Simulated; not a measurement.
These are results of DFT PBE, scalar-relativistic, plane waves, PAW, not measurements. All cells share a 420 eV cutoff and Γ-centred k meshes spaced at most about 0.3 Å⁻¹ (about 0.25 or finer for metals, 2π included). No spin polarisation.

Each guess is relaxed in cell and atoms at zero pressure, on a coarse mesh first where it starts far from rest and then on a converged one. The steps can't lower the symmetry of the start, but it can rise. Energies are static (0 K, no zero-point motion).

Two unrelaxed guesses for BaY3Si:

A.

```
Ba Y Si
1.0
     5.07330    0.00000    0.00000
     0.00000    5.07330    0.00000
     0.00000    0.00000    5.07330
Ba Y Si
1 3 1
Direct
  0.50000 0.50000 0.50000
  0.00000 0.50000 0.50000
  0.50000 0.00000 0.50000
  0.50000 0.50000 0.00000
  0.00000 0.00000 0.00000
```

B.

```
Ba Y Si
1.0
     3.55699    2.05363    3.48084
    -3.55699    2.05363    3.48084
     0.00000   -4.10726    3.48084
Ba Y Si
1 3 1
Cartesian
  0.0000 0.0000 0.0000
  0.0000 2.0536 3.4808
  -1.7785 -1.0268 3.4808
  1.7785 -1.0268 3.4808
  0.0000 0.0000 5.2213
```

Question: Where do they end, and which end is lower?

Answer: B ends lower, by 1.40 eV/atom. A: Pm-3m at 26.1 Å³/atom → Pm-3m (antiperovskite type) at 34.0 Å³/atom; B: R-3m at 30.5 Å³/atom → Pm-3m (antiperovskite type) at 35.6 Å³/atom. Counting Ba or Y atoms around Si (for each partner element, those within 1.25 times its shortest distance or 1.15 times the sum of covalent radii, where it is the nearest in units of that sum or under 1.3; the shortest distance is added where it is long for a bond), the end of A has Si 12 from 3.9 Å and the end of B has Si 6. End of A. Conventional cell: a = 5.540 Å. Ba has 6 Y at 2.77 Å; around Y lie 2 Ba at 2.77 Å, 4 Si at 3.92 Å and 8 Y at 3.92 Å; Si has 12 Y at 3.92 Å. End of B. Conventional cell: a = 5.623 Å. Around Ba lie 12 Y at 3.98 Å; Y is surrounded by 2 Si at 2.81 Å, 4 Ba at 3.98 Å and 8 Y at 3.98 Å; Si has 6 Y at 2.81 Å.

Cells without such a test can be saddle points. Shaken at random and relaxed again, the end of B falls into a cell with space group Pmma (No. 51), 14 meV/atom lower and the lowest form computed, so it is a saddle point or a shallow minimum. Some structure types and database cells were kept out of the candidates from the start, so a known form may be missing.
